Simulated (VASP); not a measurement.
# ThAs: density of states with PBEsol

The system is ThAs.

```
Th As
1.0
     3.98411    0.00000    0.00000
    -1.99206    3.45034    0.00000
     0.00000    0.00000    3.85283
Th As
1 1
Direct
  0.00000 0.00000 0.00000
  0.66667 0.33333 0.50000
```

The cell comes from a database or a generator and needn't be the stable form of this composition.

```
Program                 : VASP 6.6.1
Task                    : density of states
Functional              : PBEsol
Potentials or basis     : VASP PAW PBE potentials, release 64 (Th, As)
Cutoff                  : 520 eV
k mesh                  : 10 × 10 × 8
Occupations             : gaussian, width 0.05 eV
Spin                    : no spin polarisation
Dipole correction       : no
k mesh for the DOS      : 15 × 15 × 12
Occupations for the DOS : tetrahedron
Further INCAR settings  : ALGO = Normal; EDIFF = 1e-06; NBANDS = 16
```

- Valence electrons inside the program's atomic spheres: Th 9.38; As 2.88

Levels at points of the mesh, in eV from the Fermi level:
| k point | band 5 | band 6 | band 7 | band 8 | band 9 | band 10 | band 11 | band 12 | band 13 | band 14 |
| --- | --- | --- | --- | --- | --- | --- | --- | --- | --- | --- |
| (0.00, 0.00, 0.00) | -11.37 | -1.83 | -1.83 | -1.60 | -0.62 | 0.48 | 1.83 | 1.83 | 2.10 | 2.10 |
| (0.00, 0.00, 0.50) | -9.26 | -5.18 | -1.55 | -1.55 | 0.93 | 0.93 | 1.00 | 1.73 | 1.78 | 1.78 |

States per cell in windows of 1 eV (zero at the Fermi level; states under -8 eV left out):
| from (eV) | total | Th1_f | Th1_d | As2_p | Th1_p | Th1_s | As2_d |
| --- | --- | --- | --- | --- | --- | --- | --- |
| -8.0 | 0.00 | 0.00 | 0.00 | 0.00 | 0.00 | 0.00 | 0.00 |
| -7.0 | 0.00 | 0.00 | 0.00 | 0.00 | 0.00 | 0.00 | 0.00 |
| -6.0 | 0.00 | 0.00 | 0.00 | 0.00 | 0.00 | 0.00 | 0.00 |
| -5.0 | 0.40 | 0.00 | 0.03 | 0.09 | 0.01 | 0.03 | 0.00 |
| -4.0 | 1.72 | 0.03 | 0.21 | 0.39 | 0.05 | 0.08 | 0.00 |
| -3.0 | 1.85 | 0.07 | 0.27 | 0.50 | 0.07 | 0.02 | 0.00 |
| -2.0 | 2.06 | 0.13 | 0.26 | 0.60 | 0.09 | 0.01 | 0.01 |
| -1.0 | 1.01 | 0.08 | 0.31 | 0.06 | 0.03 | 0.01 | 0.01 |
| 0.0 | 1.24 | 0.22 | 0.30 | 0.04 | 0.05 | 0.02 | 0.01 |
| 1.0 | 4.99 | 3.05 | 0.51 | 0.05 | 0.05 | 0.02 | 0.06 |
| 2.0 | 9.02 | 7.68 | 0.34 | 0.06 | 0.02 | 0.00 | 0.05 |
| 3.0 | 0.75 | 0.54 | 0.12 | 0.01 | 0.00 | 0.00 | 0.00 |
| 4.0 | 0.00 | 0.00 | 0.00 | 0.00 | 0.00 | 0.00 | 0.00 |

Run time: 2.1 min on 1 thread of Intel(R) Xeon(R) Platinum 8259CL CPU @ 2.50GHz (Skylake/Cascade Lake), with other jobs on the host, peak memory 0.32 GiB.

Caveat: spin-orbit coupling is left out, which moves the levels of the heavy elements.
